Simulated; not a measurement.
An input:

```yaml
crystal:
  lattice:
    - [5.5706665117, 0.0, 0.0]
    - [0.0, 5.5706665117, 0.0]
    - [0.0, 0.0, 5.5706665117]
  atoms:
    - { symbol: Li, position: [0.0, 0.0, 0.0] }
    - { symbol: Li, position: [0.5, 0.5, 0.5] }
    - { symbol: Li, position: [0.25, 0.0, 0.5] }
    - { symbol: Li, position: [0.75, 0.0, 0.5] }
    - { symbol: Li, position: [0.5, 0.25, 0.0] }
    - { symbol: Li, position: [0.5, 0.75, 0.0] }
    - { symbol: Li, position: [0.0, 0.5, 0.25] }
    - { symbol: Li, position: [0.0, 0.5, 0.75] }
hamiltonian:
  xc: lda
  pseudopotentials:
    kind: paw
    paw:
      Li: "pseudopotentials/Li.paw"
basis:
  ecutwfc: 420
  fft_grid_basis: typed
kpoints:
  mp_grid: { grid: [5, 5, 5], shift: [0, 0, 0] }
magnetization:
  spin_polarized: false
scf:
  occupations: { method: fermi_dirac, width: 0.1 }
relax:
  max_steps: 60
  f_tol: 0.01
  cell: {}
```

Terminal output

```
Warning: the record states the generating functional pbe (its physics header spells it `PBE`), which answers neither for hamiltonian.xc's functional nor for the lda family's — results may be inconsistent (PPs are generated against a specific XC)
Engine: dft, x86_64-unknown-linux-gnu
Pseudopotentials: kind: paw
Pseudopotential: Li, paw, valence charge 3, recommended cutoff 420 eV (normal) 
Functional definition: SPW92
  exchange = slater_x
  correlation = pw_c
Crystal: 8 atoms, lattice volume = 172.871 Å³
Basis set: ecut = 420 eV, 3407 PW (Γ)
Bands: 20, of which v1, the nominal top of the filled ones, is band 12 counted from 1 (11 counted from 0)
Symmetry: 48 space group operations
Space group: Pm-3n (ITA 223), of the structure as read, at distance tolerance 5.6e-5 Å
k-points: 10 of 125
Non-local potential: Li, projectors of the file, l = 0: 3, l = 1: 2, l = 2: 1
PAW form: soft (Blöchl's): semilocal exchange-correlation on the pseudo side does not see the compensation charge
PAW one-centre angular grid: Li, 110 points (default); XC on 64 Gauss nodes
Initial density: superposition of atomic densities (neutral atoms: chi_scale 0, normalization atom), corrected by the library's trained network
Initial wavefunctions: pseudopotential atomic-orbital guess
Functional: x = slater, c = lda
SCF iter   1: F=—  HF=-1612.997941 eV  |F-HF|=—  |Δ(HF+E_count)|=         —  Δρ=4.32e-3  dr2=9.64e-3  ethr=1.77e-3  ⟨swp⟩=4.5  Hψ=826  notcnv=0
SCF iter   2: F=—  HF=-1612.968772 eV  |F-HF|=—  |Δ(HF+E_count)|=   2.92e-2  Δρ=1.94e-3  dr2=2.32e-3  ethr=4.02e-5  ⟨swp⟩=2.0  Hψ=376  notcnv=0
SCF iter   3: F=—  HF=-1612.963547 eV  |F-HF|=—  |Δ(HF+E_count)|=   5.22e-3  Δρ=2.42e-4  dr2=1.49e-4  ethr=9.67e-6  ⟨swp⟩=2.0  Hψ=317  notcnv=0
SCF iter   4: F=—  HF=-1612.963565 eV  |F-HF|=—  |Δ(HF+E_count)|=   1.77e-5  Δρ=3.92e-5  dr2=4.74e-6  ethr=6.21e-7  ⟨swp⟩=1.8  Hψ=230  notcnv=0
SCF iter   5: F=—  HF=-1612.963568 eV  |F-HF|=—  |Δ(HF+E_count)|=   3.39e-6  Δρ=1.22e-5  dr2=3.49e-7  ethr=1.97e-8  ⟨swp⟩=1.9  Hψ=235  notcnv=0
SCF iter   6: F=-1612.963568 eV  HF=-1612.963568 eV  |F-HF|=2.54e-9  |Δ(HF+E_count)|=   7.40e-9  Δρ=1.99e-6  dr2=1.20e-8  ethr=4.17e-10  ⟨swp⟩=3.4  Hψ=495  notcnv=0
SCF 1 converged in 6 iterations: F = -1612.963568 eV  dr2 = 1.20e-8
relax step   1: F+E_penalty+E_count = -1612.96356818 eV  Δ(F+E_penalty+E_count) = +0.000e0 eV  max|allowed force component| = 1.107e-18 eV/Å  Δτ_max = 0.0000 Å  P = -1.517 GPa  Ω = 172.871 Å³  (6 SCF iters, dr2 threshold 1.00e-7 eV, accepted)
Crystal: 8 atoms, lattice volume = 159.713 Å³
Basis set: ecut = 420 eV, 3119 PW (Γ)
...
SCF iter   2: F=—  HF=-1613.071299 eV  |F-HF|=—  |Δ(HF+E_count)|=   3.38e-8  Δρ=1.48e-5  dr2=7.72e-8  ethr=8.46e-10  ⟨swp⟩=2.0  Hψ=280  notcnv=0
SCF iter   3: F=—  HF=-1613.071299 eV  |F-HF|=—  |Δ(HF+E_count)|=   3.97e-8  Δρ=1.97e-6  dr2=2.54e-9  ethr=3.22e-10  ⟨swp⟩=2.3  Hψ=289  notcnv=0
SCF iter   4: F=-1613.071299 eV  HF=-1613.071299 eV  |F-HF|=2.11e-11  |Δ(HF+E_count)|=  5.00e-10  Δρ=1.70e-7  dr2=3.80e-11  ethr=1.00e-12  ⟨swp⟩=2.3  Hψ=624  notcnv=0
SCF 5 converged in 4 iterations: F = -1613.071299 eV  dr2 = 3.80e-11
relax step   5: F+E_penalty+E_count = -1613.07129930 eV  Δ(F+E_penalty+E_count) = +5.671e-4 eV  max|allowed force component| = 2.114e-18 eV/Å  Δτ_max = 0.0000 Å  P = -0.006 GPa  Ω = 152.186 Å³  stress off target by 6.45e-3 GPa  SCF on the basis re-selected at this cell (its energy is not comparable with the rows above)  (4 SCF iters)
basis re-selected at this cell: Δ(F+E_penalty+E_count) = +5.671e-4 eV, ΔP = +0.001 GPa vs the last step (what re-selecting the basis moved, of the pressure what is left beyond the Pulay correction that the steps carried, after the strain that the cell walked since its last selection, with what the two solves' SCF thresholds leave and, on support functions, any second-order correction that the steps lacked; it is no measure of the basis error at this ecutwfc). The dense FFT grid was sized anew with the basis: this SCF ran on 36×36×36 points, the steps before it on 40×40×40, so part of this shift can come from that change (see relax.cell in the input reference). This SCF's stress stands 6.45e-3 GPa from its target on what of the cell is left free (relax.cell.stress_tol is 5.00e-2 GPa) and its largest allowed force component is 2.11e-18 eV/Å (relax.f_tol is 1.00e-2 eV/Å): within both
SCF converged after 4 iterations
Free energy (F): -1613.071299 eV
Harris-Foulkes:  -1613.071299 eV  (|F-HF|=2.11e-11)
Internal energy: -1612.959731 eV  (E = F + TS)
E sigma→0 (E₀):  -1613.015515 eV
Entropy (-TS):   -0.111568 eV (-13.946 meV/atom)
Fermi energy:    1.139377 eV
--- Per-component energies (eV) ---
  E_band       = -712.744225
  E_kinetic    = 171.078078
  E_local      = -1040.174368  (includes V_loc(G=0)·N_el)
  E_nonlocal   = -264.489765
  E_hartree    = 307.534668
  E_xc         = -79.523188
  E_vxc        = -103.628933  (∫ρ·V_xc dr)
  E_paw        = -147.784098  (= ΣΔE_a)
  E_vpaw       = -90.598798  (= ΣTr[D̂ρ^β])
  E_aug_tail   = 0.000111  (compensation charges beyond the density's cutoff)
  E_ewald      = -559.601168
  E_smearing   = -0.111568  (= −TS)
  E_closure    = 0.000000  (closes the sum)
  Σ components = -1613.071299   (vs F -1613.071299, Δ=0.00e0)
--- Forces (eV/Å), atoms counted from 1 ---
  atom   1  Li     0.00000000    -0.00000000     0.00000000
  atom   2  Li     0.00000000     0.00000000     0.00000000
  atom   3  Li     0.00000000     0.00000000     0.00000000
  atom   4  Li     0.00000000    -0.00000000    -0.00000000
  atom   5  Li     0.00000000     0.00000000     0.00000000
  atom   6  Li     0.00000000     0.00000000    -0.00000000
  atom   7  Li     0.00000000     0.00000000    -0.00000000
  atom   8  Li    -0.00000000    -0.00000000     0.00000000
  max |Σ_I F_I| component: 2.51e-18 eV/Å
--- Stress (GPa, compression-positive) ---
       -0.006451       0.000000      -0.000000
        0.000000      -0.006451       0.000000
       -0.000000       0.000000      -0.006451
  P = ⅓ Tr σ = -0.0065 GPa (-0.065 kbar)
--- Relaxed structure (4 steps of the walk, 4 accepted, 1 SCFs on fresh bases) ---
  F+E_penalty+E_count = -1613.07129930 eV   max|allowed force component| = 2.114e-18 eV/Å   (the final SCF, on the basis selected at the relaxed cell)
  cell:  # Å, volume = 152.1862 Å³
    - [5.33898109998734, -1.9901276092001435e-33, 2.5679065925163143e-34]
    - [-1.9901276092001435e-33, 5.33898109998734, -2.5679065925163143e-34]
    - [0.0, -2.5679065925163143e-34, 5.33898109998734]
  atoms:
    - { symbol: Li, position: [-2.2274183665561476e-34, -1.6048396274803288e-35, 2.232820351276979e-35] }
    - { symbol: Li, position: [0.5, 0.5, 0.5] }
    - { symbol: Li, position: [0.25, -1.9971587678307087e-34, 0.5] }
    - { symbol: Li, position: [0.75, -1.9179296585918475e-34, 0.5] }
    - { symbol: Li, position: [0.5, 0.25, 1.5125557218327922e-35] }
    - { symbol: Li, position: [0.5, 0.75, -3.0971379066100023e-35] }
    - { symbol: Li, position: [2.497517602597718e-34, 0.5, 0.25] }
    - { symbol: Li, position: [3.6859542411806264e-34, 0.5, 0.75] }
```

Time and hardware: the run behind this (8 atoms in its input) took 6.5 s of wall time on 2 threads (processor not recorded). The program was a development build.
